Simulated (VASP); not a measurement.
Set up this calculation in VASP 6.6.1, as the native input.

| Item | Value |
| --- | --- |
| Task | band structure |
| Functional | PBEsol |
| Potentials or basis | VASP PAW PBE potentials, release 64 (Sr_sv, Zr_sv, O) |
| Cutoff | 520 eV |
| k mesh | 8 × 8 × 8 |
| Occupations | gaussian, width 0.02 eV |
| Spin | no spin polarisation |
| Further INCAR settings | ALGO = Fast; EDIFF = 1e-06; NBANDS = 28 |

The structure of SrZrO3 lies in POSCAR:

```
SrZrO3
1.0
    4.1400000000      0.0000000000      0.0000000000
    0.0000000000      4.1400000000      0.0000000000
    0.0000000000      0.0000000000      4.1400000000
Sr Zr O
1 1 3
Direct
    0.0000000000      0.0000000000      0.0000000000
    0.5000000000      0.5000000000      0.5000000000
    0.5000000000      0.5000000000      0.0000000000
    0.0000000000      0.5000000000      0.5000000000
    0.5000000000      0.0000000000      0.5000000000
```

The cell was built by a generator and needn't be a form met in nature.

The input as run:

INCAR

```
SYSTEM = SrZrO3
  ALGO = Fast
  EDIFF = 1E-6
  ENCUT = 520
  GGA = PS
  ISIF = 2
  ISMEAR = 0
  KPAR = 2
  LASPH = .True.
  LCHARG = .False.
  LMAXMIX = 4
  LREAL = .False.
  LWAVE = .False.
  NBANDS = 28
  NELM = 100
  PREC = Accurate
  SIGMA = 0.02
```

KPOINTS

```
k-points
0
Gamma
  8 8 8
  0 0 0
```

KPOINTS_OPT

```
path GXMGRX,MR
10
line-mode
reciprocal
 0.0000000000  0.0000000000  0.0000000000  G
 0.0000000000  0.5000000000  0.0000000000  X

 0.0000000000  0.5000000000  0.0000000000  X
 0.5000000000  0.5000000000  0.0000000000  M

 0.5000000000  0.5000000000  0.0000000000  M
 0.0000000000  0.0000000000  0.0000000000  G

 0.0000000000  0.0000000000  0.0000000000  G
 0.5000000000  0.5000000000  0.5000000000  R

 0.5000000000  0.5000000000  0.5000000000  R
 0.0000000000  0.5000000000  0.0000000000  X

 0.5000000000  0.5000000000  0.0000000000  M
 0.5000000000  0.5000000000  0.5000000000  R
```

Potentials or basis: VASP PAW PBE potentials, release 64 (Sr_sv, Zr_sv, O).

Launch:

```bash
$ cat potpaw_PBE.64/Sr_sv/POTCAR potpaw_PBE.64/Zr_sv/POTCAR potpaw_PBE.64/O/POTCAR > POTCAR
$ mpirun -np 2 vasp_std > vasp.out
```

Results of the run:

| Quantity | Value |
| --- | --- |
| Pressure | -0.8 GPa |
| Band gap on the k mesh | 3.28 eV, indirect (least direct gap 3.56 eV) |
| Band gap along the path | 3.28 eV, indirect (least direct gap 3.56 eV) |

Caveat: the PAW data sets were made with another functional, which shifts forces and pressure a little.

Run time: 78 s on 2 MPI ranks on Intel(R) Xeon(R) Platinum 8375C CPU @ 2.90GHz (Ice Lake), on a shared host, peak memory 0.25 GiB a rank.
